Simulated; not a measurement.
# Ta2O5 — quadrupolar parameters

The cell is a COD entry, ions relaxed with PBE at fixed cell.

Space group C2/c (No. 15); a = 12.7853, b = 4.8537, c = 5.5276 Å, β = 104.26°.

```
site  Wyckoff  site symmetry       x       y       z
  Ta       8f              1  0.6396  0.7455  0.2629
  O5       4e              2  0.5000  0.5941  0.2500
  O7       8f              1  0.3918  0.0571  0.0314
 O11       8f              1  0.7947  0.9272  0.3719
```

One atom of each set is listed; the run and its k-mesh use a cell of 14 atoms with edges of 6.84, 6.84, 5.53 Å.

Method: Kohn–Sham DFT, r2SCAN, plane waves and PAW (field gradients read without the response of the frozen cores, which leaves them typically 4 to 6 % off), scalar-relativistic, 500 eV cutoff, Γ-centred 5×5×4 k-points, Fermi–Dirac smearing 0.02 eV.

V_zz is the principal component of the electric field gradient with the largest magnitude, η = (V_xx − V_yy)/V_zz and C_Q = eQV_zz/h.

¹⁸¹Ta: I = 7/2, Q = 3170 mb; 17O: I = 5/2, Q = -25.58 mb. Quadrupole moments are those of Pyykkö's year-2017 table.

```json
{"site": "Ta", "atoms": "4", "first shell": "6 O at 1.84–2.16 Å", "V_xx, V_yy, V_zz (10²¹ V/m²)": "-1.95, -8.24, 10.20", "η": "0.62", "C_Q (MHz)": "782"}
{"site": "O5", "atoms": "2", "first shell": "2 Ta at 1.92 Å, angle 135°", "V_xx, V_yy, V_zz (10²¹ V/m²)": "-0.44, -1.78, 2.21", "η": "0.61", "C_Q (MHz)": "-1.37"}
{"site": "O7", "atoms": "4", "first shell": "2 Ta at 1.84–1.99 Å, angle 150°", "V_xx, V_yy, V_zz (10²¹ V/m²)": "-0.54, -1.42, 1.96", "η": "0.45", "C_Q (MHz)": "-1.21"}
{"site": "O11", "atoms": "4", "first shell": "3 Ta at 1.99–2.16 Å", "V_xx, V_yy, V_zz (10²¹ V/m²)": "1.16, 3.03, -4.20", "η": "0.45", "C_Q (MHz)": "2.60"}
```

At O7 V_zz points along the longer of its two bonds, to Ta (within 3°). At O11 V_zz stands upright on the plane through its three neighbours (within 7°).

Without spin–orbit coupling the gradients at and beside Ta can be off by some per cent, at some sites by more. The database positions were far from equilibrium, so the relaxed structure may not be the compound's real one.

Cost: the run behind this (14 atoms in its input) took 18 s of wall time on one thread of AMD EPYC 9R45 (Zen 5), with a peak memory of 1.1 GiB. The command was `dft run input.yaml --threads 1 --pin off --max-ram 3072MiB --backend cpu --events-out ev --progress --plain --runs-dir out`. The host was shared with other jobs. The program was a development build.
